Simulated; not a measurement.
**Zn5O2: a bulk modulus from differences**

The cell was found from a proposed guess, not taken from experiment.

Method: DFT PBE, scalar-relativistic, plane waves, PAW. The final run on the 7-atom cell used 420 eV, a Γ-centred 12×12×4 mesh, 0.10 eV smearing and no spin polarisation.

```
Zn O
1.0
     3.13945    0.00000    0.00000
    -1.56973    2.71884    0.00000
     0.00000    0.00000   11.59162
Zn O
5 2
Direct
  0.33333 0.66667 0.48449
  0.00000 0.00000 0.24108
  0.66667 0.33333 0.00340
  0.66667 0.33333 0.66915
  0.33333 0.66667 0.84109
  0.00000 0.00000 0.40921
  0.66667 0.33333 0.17159
```

The cell was set to several volumes, with shape and atoms relaxed at each where symmetry leaves them free. Pressure is positive in compression, and energies count from the lowest row. No row has a gap on its mesh.

```csv
row,V (Å³/atom),P (GPa),ΔE (meV/atom)
1,12.438,11.83,55.1
2,12.863,8.07,29.1
3,13.287,?,?
4,13.711,2.26,2.9
5,14.135,-0.01,0.0
6,14.559,-1.97,2.7
7,14.983,-3.60,10.1
8,15.548,-5.28,25.9
```

Task: Find B = −V·ΔP/ΔV from rows 4 and 6 and from rows 1 and 2, and from the two its slope B′ and its value B0 at zero pressure.

Result: Rows 4 and 6 give −(13.711 + 14.559)/2 × (-1.97 − (2.26))/(14.559 − 13.711) = 70.5 GPa at a mean pressure of 0.14 GPa. Rows 1 and 2 give −(12.438 + 12.863)/2 × (8.07 − (11.83))/(12.863 − 12.438) = 111.9 GPa at a mean pressure of 9.95 GPa. So B′ = (111.9 − 70.5)/(9.95 − (0.14)) = 4.22 and B0 = 70.5 − 4.22 × (0.14) = 69.9 GPa. A third-order Birch–Murnaghan fit to all the energies gives B0 = 69.3 GPa and B′ = 4.4.

Task: Estimate the pressure and energy of row 3.

Result: From row 5, V0 = 14.135 × (1 + (-0.01)/69.9) = 14.133 Å³/atom. Murnaghan's form P = (B0/B′)·[(V0/V)^B′ − 1] gives (69.9/4.22) × [(14.133/13.287)^4.22 − 1] = 4.93 GPa; the computed pressure is 4.92 GPa, so the estimate is off by +0.01 GPa. The work of compression from row 4, with the mean of the two pressures, gives ΔE = 2.9 + (4.93 + 2.26)/2 × (13.711 − 13.287)/160.2 × 1000 = 12.4 meV/atom (1 eV/Å³ = 160.2 GPa); the computed value is 12.1 meV/atom.

All volumes keep the k mesh of the relaxed cell. A later test with randomly moved atoms came back to the same energy, though modes that don't fit the test's cell weren't probed.

Wall times with 7 atoms in the input, where recorded: PBE cell relaxation (2 runs), 51 s to 3.8 min each; PBE fixed-volume relaxation (7 runs), 2.7 to 3.9 min each. They ran on one thread of Intel Xeon Platinum 8259CL (Skylake/Cascade Lake). Launch command: `dft run input.yaml --threads 1 --pin off --max-ram 2560MiB --backend cpu --events-out ev --progress --plain --runs-dir out`. The times give a sense of scale, and aren't a controlled comparison. The hosts were shared with other jobs. The program was a development build.
